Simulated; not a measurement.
# Mn (hcp type): a single-point run

The task is a single-point run on Mn (hcp type). The structure is shown as the input types it.

Program: an electronic-structure code. Level of theory: DFT, PBE, all-electron LAPW, scalar-relativistic. These are calculated values, not measurements.

1 further run of the same task is left out (it didn't finish).

## 1. The system as given

The structure is hexagonal, space group P6_3/mmc (No. 194). The conventional cell has a = 2.075 Å, b = 2.075 Å, c = 3.336 Å, α = 90.00°, β = 90.00°, γ = 120.00°. Around Mn (site symmetry -6m2) lie 12 Mn at 2.05 to 2.07 Å.

Coordinates:

```cif
data_structure
_symmetry_space_group_name_H-M 'P 1'
_symmetry_Int_Tables_number 1
_cell_length_a 2.0746
_cell_length_b 2.0746
_cell_length_c 3.3362
_cell_angle_alpha 90.000
_cell_angle_beta 90.000
_cell_angle_gamma 120.000
_cell_volume 12.43
loop_
_atom_site_label
_atom_site_type_symbol
_atom_site_fract_x
_atom_site_fract_y
_atom_site_fract_z
_atom_site_occupancy
Mn1 Mn 0.33333 0.66667 0.25000 1
Mn2 Mn 0.66667 0.33333 0.75000 1
```

## 2. Input and run

File input.yaml:

```yaml
crystal:
  lattice:
    - [2.07456954, 0.0, 0.0]
    - [-1.03728477, 1.7966299236, 0.0]
    - [0.0, 0.0, 3.3362277144]
  atoms:
    - { symbol: Mn, position: [0.3333333333, 0.6666666667, 0.25], spin: 3.0 }
    - { symbol: Mn, position: [0.6666666667, 0.3333333333, 0.75], spin: 3.0 }
magnetization:
  spin_polarized: true
kpoints:
  mp_grid: { grid: [1, 1, 1] }
scf:
  occupations: { method: fermi_dirac, width: 0.1 }
  max_iter: 60
hamiltonian:
  xc: pbe
  pseudopotentials: { kind: all_electron, lapw: { basis_error: 0.001 } }
output:
  forces: true
  stress: true
  eigenvalues: true
  populations: true
```

The run is started by

```bash
dft run input.yaml --threads 1 --pin off --max-ram 3072MiB --backend cpu --events-out ev --progress --plain --runs-dir out
```

Q: Will this input give a usable result? If not, why, and what should change?

This run ends as converged, with warnings (stability check not made). It gives a pressure of 828 GPa, which is large; a structure far from rest gives such values too, whatever the setting.

In the input, kpoints.mp_grid.grid is [1, 1, 1]. One k-point can't sample the Brillouin zone of so small a cell.

Run again and compare: set kpoints.mp_grid.grid to [17, 17, 9].

Timing: of two timed runs behind this (inputs of 2 atoms), the shorter needed 2.9 s of wall time and the longer 75 s, on one thread of Arm Neoverse V2. The hosts were shared, so the times are rough. The program was a development build.
